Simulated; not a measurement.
Method: DFT PBE, scalar-relativistic, plane waves, PAW. Cutoff 420 eV, Γ-centred meshes of about 0.25 Å⁻¹ or finer for metals and 0.3 Å⁻¹ for insulators (2π included), Gaussian smearing. No spin polarisation.

These are static total energies at zero pressure.

Two forms of Rb3Sr2P3 were relaxed alike.

A.

```
CELL_PARAMETERS angstrom
5.53251 0.00000 0.00000
0.00000 5.53251 0.00000
0.00000 0.00000 8.80637
ATOMIC_POSITIONS crystal
Rb 0.00000 0.50000 0.75639
Rb 0.50000 0.00000 0.24361
Rb 0.50000 0.50000 0.00000
Sr 0.50000 0.00000 0.64225
Sr 0.00000 0.50000 0.35775
P 0.00000 0.00000 0.50000
P 0.00000 0.00000 0.00000
P 0.50000 0.50000 0.50000
```

B.

```
CELL_PARAMETERS angstrom
9.29919 0.00000 0.00000
-4.64959 8.05333 0.00000
0.00000 0.00000 4.01004
ATOMIC_POSITIONS crystal
Rb 0.25462 0.00000 0.50000
Rb 0.74538 0.74538 0.50000
Rb 0.00000 0.25462 0.50000
Sr 0.33333 0.66667 0.00000
Sr 0.66667 0.33333 0.00000
P 0.63172 0.00000 0.00000
P 0.36828 0.36828 0.00000
P 0.00000 0.63172 0.00000
```

**Question.** Which is lower in energy, and by how much?

**Answer.** A is lower, by 37 meV/atom. A has space group P-4m2 (No. 115), 33.7 Å³/atom and no gap on its mesh; B has space group P-62m (No. 189), 37.5 Å³/atom and no gap. Counting P atoms around Rb and Sr (those within 1.25 times the shortest such distance or 1.15 times the sum of covalent radii; a plus sign parts nearer from farther groups; the shortest distance is added where it is long for a bond; a slash parts the counts of unlike sites), A has Rb 4+2 from 3.9 Å/6, Sr 4 and B has Rb 4+2, Sr 3. The denser one is the lower, and pressure would at first widen the difference. In A, Rb on a site of symmetry 2mm is surrounded by 2 Rb at 3.50 Å, 6 P at 3.50–3.57 Å, 1 Sr at 3.51 Å and 4 Sr at 4.04 Å; around Sr lie 4 P at 3.04 Å, 1 Rb at 3.51 Å, 6 Rb at 4.04–4.19 Å and 2 P at 4.19 Å; P on its first site is surrounded by 4 Sr at 3.04 Å, 4 Rb at 3.57 Å, 4 P at 3.91 Å and 2 P at 4.40 Å; 3 more sites not described. In B, Rb has 4 P at 3.64 Å, 4 Rb at 4.01–4.10 Å, 2 P at 4.04 Å and 4 Sr at 4.05 Å; Sr has 3 P at 2.95 Å, 2 Sr at 4.01 Å and 6 Rb at 4.05 Å; P has 2 Sr at 2.95 Å, 4 Rb at 3.64 Å, 2 P at 4.01 Å and 2 Rb at 4.04 Å. Both come from trial cells of a structure search, whose lowest cell (Cm, 33.4 Å³/atom) lies 224 meV/atom below the lower of the two.

Cells relaxed within their symmetry can be saddle points. Some structure types and database cells were kept out of the candidates from the start, so a known form may be missing.

Cost: 3 of the runs behind this (PBE cell relaxation; inputs of 8 atoms) needed 75 s to 3.8 min of wall time each, on 1 to 4 threads of Arm Neoverse V1. Launch command of the longest: `dft run input.yaml --threads 1 --pin off --max-ram 2560MiB --backend cpu --events-out ev --progress --plain --runs-dir out`. The hosts were shared, and the program was a development build.
